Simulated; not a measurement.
## OsO$_{2}$, a known structure type with other elements, at an estimated volume

```
CELL_PARAMETERS angstrom
4.67192 0.00000 0.00000
0.00000 4.67192 0.00000
0.00000 0.00000 3.07109
ATOMIC_POSITIONS crystal
Os 0.00000 0.00000 0.00000
Os 0.50000 0.50000 0.50000
O 0.30400 0.30400 0.00000
O 0.69600 0.69600 0.00000
O 0.80400 0.19600 0.50000
O 0.19600 0.80400 0.50000
```

The numbers come from plane-wave PAW DFT: r2SCAN, with U = 3.43 eV and J = 0.49 eV on Os d (all-electron-ortho-atomic projectors), spin-orbit coupling, 500 eV, 4×4×6 Γ-centred k points, fermi-dirac occupations (width 0.1 eV). Nothing was relaxed.

The state carries no moments; the state need not be the lowest.

Task: Which element gives electrons and which takes them?

Result: Bader charges in e: Os +2.07, O -1.03. In the mean Os gives up most and O takes most.

Task: Where is the largest force?

Result: The largest is on O4 (and as large on other atoms): 0.24 eV/Å, components (0.17, 0.17, 0.00). It makes 0° with the line to a nearest neighbour, Os1 at 2.01 Å, pointing towards it.

Task: Metal or insulator?

Result: It is a metal, with about 1.2 states/eV a cell as the mean within 0.25 eV of the Fermi level, mostly Os d (65 %) and O p (33 %).

Task: What does the stress say?

Result: The pressure is -3.3 GPa (compression positive), so with the atoms held at these fractions the cell would first shrink. The principal stresses -9.5, -9.5, 9.0 GPa differ, so its shape would change too.

Origin: a known structure type with other elements, at an estimated volume, so it need not be a known compound. Caveats: started without moments under time reversal, so no moment could form; the k mesh is coarse if the cell is a metal.

Time and hardware: the run behind this (6 atoms in its input) took 2 min on 2 threads (processor not recorded). The program was a development build.
